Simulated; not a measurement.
A trial cell of Hg2Pb, before relaxation:

```
Hg Pb
1.0
     3.55835    0.00000    0.00000
    -1.77917    3.08162    0.00000
     0.00000    0.00000    7.94040
Hg Pb
2 1
Direct
  0.33333 0.66667 0.34995
  0.66667 0.33333 0.65005
  0.00000 0.00000 0.00000
```

Theory: DFT PBE, scalar-relativistic, plane waves, PAW. Cutoff 420 eV, Gaussian smearing, Γ-centred meshes. Cell and atoms relax on a converged mesh. In metals the finer mesh still leaves noise of several meV/atom or more. The steps can't lower the symmetry of their start. No spin polarisation.

A guess keeps its type if space group and coordination stay and the shape of the cell changes little (axis ratios within about 15 %, angles within 6°); the volume may change.

Question: Does it keep its structure type, or change into something else?

Answer: It keeps its type. The symmetry stays P-3m1 (No. 164). The volume per atom shrinks by 1.9 %, from 29.0 to 28.5 Å³. The shortest distance goes from 3.15 Å (Hg–Hg) to 3.23 Å (Hg–Hg). The ratio c/a of the conventional cell changes by a factor of 1.03. Counting neighbours within 15 % of an atom's shortest distance, the start has Hg 12, Pb 12 and the end Hg 12, Pb 12.

Formation energies are uncorrected and refer to the elements' standard structures at the same level. The references include crystalline Hg.

Question: At what energy does it end?

Answer: +0.02 eV/atom. The formation energy is too near zero to say whether this cell lies below the elements.

The last run used an 18×18×6 mesh (in the run's order of axes) for its 3-atom cell and Gaussian smearing of 0.10 eV. For metals, differences of a few meV/atom aren't resolved. These runs have no spin–orbit coupling, which can matter for Hg and Pb. A structure relaxed within its symmetry needn't be a true minimum.

Wall times with 3 atoms in the input, where recorded: PBE single point, 3.5 s; PBE cell relaxation, 4.8 min. They ran on one thread of Arm Neoverse N1. Launch command: `dft run input.yaml --threads 1 --pin off --max-ram 2560MiB --backend cpu --events-out ev --progress --plain --runs-dir out`. This isn't a like-for-like benchmark. The hosts were shared, so the times are rough. The program was a development build.
